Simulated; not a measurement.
Two states of Te₂HW₂N

```xyz
6
Lattice="3.7435 0.0021 0.0134 0.0021 3.7670 0.0113 0.0256 0.0217 7.1937" Properties=species:S:1:pos:R:3 pbc="T T T"
W     1.8843    3.7670    1.0757
W     0.0788    1.8829    6.0616
N     0.0643    0.0152    0.0147
H     1.8776    1.9396    7.1494
Te    1.7995    3.7483    4.4686
Te    3.7413    1.8096    2.6592
```

The numbers come from plane-wave PAW DFT: r2SCAN, 500 eV, 5×5×3 Γ-centred k points, fermi-dirac occupations (width 0.0174 eV). Nothing was relaxed. The cell carries a charge of -2 e on a uniform background.

State A: W1 along (0.00, 0.00, -1.00), W2 along (-0.01, 0.00, -1.00) (spinors with spin-orbit coupling). State B: W1 along (1.00, 0.00, 0.01), W2 along (1.00, 0.00, 0.00) (spinors with spin-orbit coupling).

Task: Which state is lower, and how do they differ?

Result: State A is lower by 1.8 meV an atom at zero smearing. So small a gap isn't resolved on this mesh where a state is a metal.

```tsv
state	free energy (meV/atom)	largest moment in a small sphere (μB)	net moment (μB/cell)	gap on mesh (eV)	pressure (GPa)	largest force (eV/Å)
A	0.0	1.06	2.93	metal	n/a	2.56
B	1.8	1.04	2.78	metal	n/a	2.56
```

Origin: a cell with a point defect, so it need not be a known compound. Caveats: the k mesh is coarse if the cell is a metal; atoms or cell far from equilibrium; charged cell with a uniform background.

Of two timed runs behind this (inputs of 6 atoms), the shorter needed 4.4 min of wall time and the longer 5 min, on 2 threads (processor not recorded). The program was a development build.
